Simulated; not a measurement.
# MgSe: a single-point run

Aim: a sound single-point run of MgSe. The structure is shown as the input types it. The cell is built on a prototype (zincblende) and needn't be the phase found in nature.

Computed with an electronic-structure code (density functional or hybrid calculation with the settings of its input, plane waves (as first typed), unless a step's input says otherwise).

7 further runs of the same task are left out: 7 that didn't finish.

## 1. The starting structure

It takes space group F-43m (No. 216, cubic). Conventional cell: a = 5.947 Å, b = 5.947 Å, c = 5.947 Å, α = 90.00°, β = 90.00°, γ = 90.00°. Mg (site symmetry -43m) has 4 Se at 2.58 Å as nearest neighbours. Se (site symmetry -43m) is surrounded by 4 Mg at 2.58 Å.

Coordinates:

```cif
data_structure
_symmetry_space_group_name_H-M 'F-43m'
_symmetry_Int_Tables_number 216
_cell_length_a 5.9471
_cell_length_b 5.9471
_cell_length_c 5.9471
_cell_angle_alpha 90.000
_cell_angle_beta 90.000
_cell_angle_gamma 90.000
_cell_volume 210.34
loop_
_atom_site_label
_atom_site_type_symbol
_atom_site_symmetry_multiplicity
_atom_site_Wyckoff_symbol
_atom_site_fract_x
_atom_site_fract_y
_atom_site_fract_z
_atom_site_occupancy
Mg1 Mg 4 a 0.00000 0.00000 0.00000 1
Se1 Se 4 d 0.25000 0.25000 0.75000 1
```

## 2. Running it

input.yaml reads:

```yaml
crystal:
  lattice:
    - [0.0, 2.9735414851, 2.9735414851]
    - [2.9735414851, 0.0, 2.9735414851]
    - [2.9735414851, 2.9735414851, 0.0]
  atoms:
    - { symbol: Mg, position: [0.0, 0.0, 0.0] }
    - { symbol: Se, position: [0.25, 0.25, 0.25] }
kpoints:
  mp_grid: { grid: [6, 6, 6] }
hamiltonian:
  xc: pbe
scf:
  occupations: { method: fixed }
  n_extra_bands: 4
  max_iter: 75
output:
  forces: true
  stress: true
  eigenvalues: true
basis:
  ecutwfc: 40
```

Command:

```
> dft run input.yaml --threads 4 --pin off --max-ram 3686MiB --backend cpu --events-out ev --progress --plain --runs-dir out
```

What happens when this is run?

The run converged and reported no error, with warnings (band overlap at count, cutoff below recommended, metallic iterate). It gives a pressure of -3419 GPa, which is large.

The suspect setting: basis.ecutwfc is 40. The basis cutoff is far too low: the plane waves can't represent the orbitals near the cores. The potentials' recommended cutoff is 420 eV.

The test: delete basis.ecutwfc (the default then holds).

Cost: of two timed runs behind this (inputs of 2 atoms), the shorter needed 0.35 s of wall time and the longer 0.84 s, on 4 threads (processor not recorded). Among them: PBE single point, 0.84 s. The program was a development build.
